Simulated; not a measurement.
Method: DFT PBE, scalar-relativistic, plane waves, PAW. Settings: cutoff 420 eV, Γ-centred meshes spaced at most about 0.3 Å⁻¹, and about 0.25 Å⁻¹ or finer for metals (2π included), Gaussian smearing. No spin polarisation.

Temperature and zero-point effects are left out.

Two relaxed structures of MgSn2N2:

A.

Space group Ibam (No. 72). a = 6.165 Å, b = 9.682 Å, c = 5.994 Å, α = 90.00°, β = 90.00°, γ = 90.00°
```json
{"atom": "Mg", "site": "4a", "symmetry": "222", "x": "0.0000", "y": "0.0000", "z": "0.7500"}
{"atom": "Sn", "site": "8j", "symmetry": "..m", "x": "0.5486", "y": "0.8390", "z": "0.5000"}
{"atom": "N", "site": "8j", "symmetry": "..m", "x": "0.1118", "y": "0.8589", "z": "0.0000"}
```

B.

Space group P-4m2 (No. 115). a = 3.368 Å, b = 3.368 Å, c = 8.183 Å, α = 90.00°, β = 90.00°, γ = 90.00°
```csv
atom,site,symmetry,x,y,z
Mg,1b,-4m2,0.5000,0.5000,0.0000
Sn,2e,2mm.,0.0000,0.0000,0.6932
N,2g,2mm.,0.0000,0.5000,0.1510
```

**Question.** Which would you expect to be lower, and how large is the difference?

**Answer.** B is lower, by 24 meV/atom. A has space group Ibam (No. 72), 17.9 Å³/atom and no gap on its mesh; B has space group P-4m2 (No. 115), 18.6 Å³/atom and no gap. The lower one is the more open, so pressure narrows the difference. In A, around Mg lie 4 N at 2.14 Å; around Sn lie 2 N at 2.10–2.16 Å; around N lie 2 Sn at 2.10–2.16 Å and 2 Mg at 2.14 Å. In B, Mg is surrounded by 4 N at 2.09 Å; Sn has 2 N at 2.11 Å; N has 2 Mg at 2.09 Å and 2 Sn at 2.11 Å. Origin: A, invented; B, reached from a Materials Project cell. The lowest form computed isn't among them: it has space group P-3m1 (No. 164), 16.8 Å³/atom and lies 84 meV/atom below the best shown.

The k mesh leaves some 4 meV/atom of noise in the energy of each metallic cell. The zero gap of Ibam, P-4m2 may come from the functional, which often closes small gaps. Cells relaxed within their symmetry can be saddle points. Some structure types and database cells were kept out of the candidates from the start, so a known form may be missing.
